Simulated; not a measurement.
Notes on LaSnAu

```
Sn La Au
1.0
     2.36635    4.09863    0.00000
    -2.36635    4.09863    0.00000
     0.00000    0.00000    7.52718
Sn La Au
2 2 2
Cartesian
  0.0002 5.4647 3.5565
  0.0002 2.7326 7.3201
  0.0000 0.0000 1.8803
  0.0000 0.0000 5.6439
  0.0002 5.4647 0.5269
  0.0002 2.7326 4.2905
```

Level: r2SCAN, no spin polarisation; 500 eV; 8×8×5 Γ-centred mesh; fermi-dirac occupations (width 0.1 eV); the program, fixed geometry.

Q: Give the Bader charges.

A: Bader charges in e: La +1.49, Sn -0.27, Au -1.22. In the mean La gives up most and Au takes most.

Q: What does the stress say?

A: The pressure is 6.9 GPa (compression positive), so with the atoms held at these fractions the cell would first expand.

Q: Is it stable against the elements?

A: -0.91 eV an atom against the elements' usual phases (free molecules for gases, crystals otherwise, with no correction for O₂ or N₂), so it is bound against them; other compounds may still compete. Relaxing would lower it.

Q: What happens at the Fermi level?

A: It is a metal, with about 0.14 states/eV a cell as the mean within 0.25 eV of the Fermi level, mostly La d (44 %), Sn p (26 %) and La f (13 %).

Q: Describe some of the short contacts.

A: Sn–Au at 2.83 Å: least valence density 0.33 e/Å³ and ELF 0.39 there. La–Au at 3.05 Å: least valence density 0.24 e/Å³ and ELF 0.20 there. Sn–La at 3.21 Å: least valence density 0.17 e/Å³ and ELF 0.17 there. These are pseudo-fields; inside the PAW spheres they differ from the all-electron ones.

Q: Which atom feels the largest force, and which way?

A: The largest is on Au5 (and as large on other atoms): 0.33 eV/Å, components (0.00, 0.00, -0.33). It makes 75° with the line to a nearest neighbour, Sn2 at 2.83 Å.

Origin: a known structure type with other elements, at an estimated volume, so it need not be a known compound. Caveats: f levels without a U or exact exchange are poorly placed.

Run time: the run behind this (6 atoms in its input) took 4.8 min of wall time on one thread (processor not recorded). The program was a development build.
